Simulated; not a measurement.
# EuO in the antiNiAs structure

Method: PBEsol, scalar-relativistic; collinear spin; PAW, 420 eV, 10×10×6 k-mesh, Gaussian smearing of 0.05 eV. The datasets are the program's generated set soft_2.

```
CELL_PARAMETERS angstrom
3.45633 0.00000 0.00000
-1.72816 2.99327 0.00000
0.00000 0.00000 5.91747
ATOMIC_POSITIONS crystal
Eu 0.33333 0.66667 0.25000
Eu 0.66667 0.33333 0.75000
O 0.00000 0.00000 0.00000
O 0.00000 0.00000 0.50000
```

This is a trial structure; measured cells of the compound in the Crystallography Open Database are in space group Fm-3m (rock salt).

Magnetic state: ferromagnetic, site spin moments Eu 6.53; O -0.07 μB.

The cell is relaxed to zero pressure at this level.

Path: Γ–M–K–Γ–A–L–H–A | L–M | H–K, with Γ = (0.000, 0.000, 0.000), M = (0.500, 0.000, 0.000), K = (0.333, 0.333, 0.000), A = (0.000, 0.000, 0.500), L = (0.500, 0.000, 0.500), H = (0.333, 0.333, 0.500) in reciprocal vectors of the calculation's cell.

**Question.** Is it a metal or an insulator, and if it has a gap, where are the band edges on this path?

**Answer.** A metal: bands cross the Fermi level.

Bands as a text map, energy in eV from the Fermi level (dashes), each leg drawn with the same width, + spin up, o spin down, # both:
```
  3.71 | #o###     o##o##+ o# ++ o#o##o                 ## o#oo      + oooo
  3.43 |#o oo      +o  o#oo o#ooo  +oo  oo#######+++#   oo##oo     ++ oo   
  3.14 | + o+#oooo#o     +o++     +#  oo +       ooo ooo    + oooooooo     
  2.86 |  +  o#o##oo             +o     +            +       +++#oo        
  2.57 | +o+o  +    o   oo+o+  +#o  ++++         oo   + ++    oo ++oo      
  2.29 |#o o++++++   o o +o o##o   +            o  o   +     o ++++  ooo   
  2.00 |# +       +   o + ++ #######ooo       oo    o  ooo  o +         ooo
  1.71 | oo+       ++o     o     +o+++ ooooooo       oo ++oo +             
  1.43 |++          o+ #    #++++o+   +         ++++   +   o+      +++     
  1.14 | o#        o  + o  ##   o+     +++++++++    +++   ++o         +++++
  0.86 |o  o      o  +   oo  ooo+                          + oo            
  0.57 | ++ oo   o  +  +   ++ ++                            +  o           
  0.29 |+  +  ooo  +    + +  +                               ++ ooo        
  0.00 |++++++++++++++++++++++++++-----++++++++++---+++---+++++++++-+++++++
 -0.29 |+++++++++++++++++++++++++++++++++++++++++++++++++++++++++++++++++++
 -0.57 |  ++++++++++++++++++            +++++++++++++++   +++++++++++++++++
 -0.86 |+ ++      ++    ++ + +++++++++++++           +++++  ++++           
 -1.14 | +++++++++        +++ +++++                             +++        
 -1.43 |+                    +                                             
 -1.71 |                                                                   
 -2.00 |                                                                   
 -2.29 |                                                                   
 -2.57 |                                                                   
 -2.86 |                                                                   
 -3.14 |oo                  ooo                                            
 -3.43 |++########o       o#+++o                 oo             o##o       
 -3.71 |     oo#oo+##  o##+    +o              oo++#o         o####+#oo    
 -4.00 |   o#++ ++#o #####o     +o           o#++   +o      o##++    +#####
        Γ      M      K      Γ      A      L      H      AL       MH      K
```

Formal charges Eu²⁺, O²⁻ leave Eu²⁺ with an open 4f⁷ shell. Exchange should fill one spin channel of a half-filled shell and leave an insulator, so a metal points to the functional or the structure. The run still finds no gap: within 0.1 eV of the Fermi level the projected states are 92 % Eu 4f.

Without a U or exact exchange the f states pile up at the Fermi level, so the metal found here may be the functional's error. Spin–orbit coupling, which matters for such heavy elements, is left out. Site moments are of spin, integrated over atomic spheres. No antiparallel order was tried.

The run behind this (4 atoms in its input, 2 SCF iterations) took 29 s on 4 threads (processor not recorded). The program was a development build.
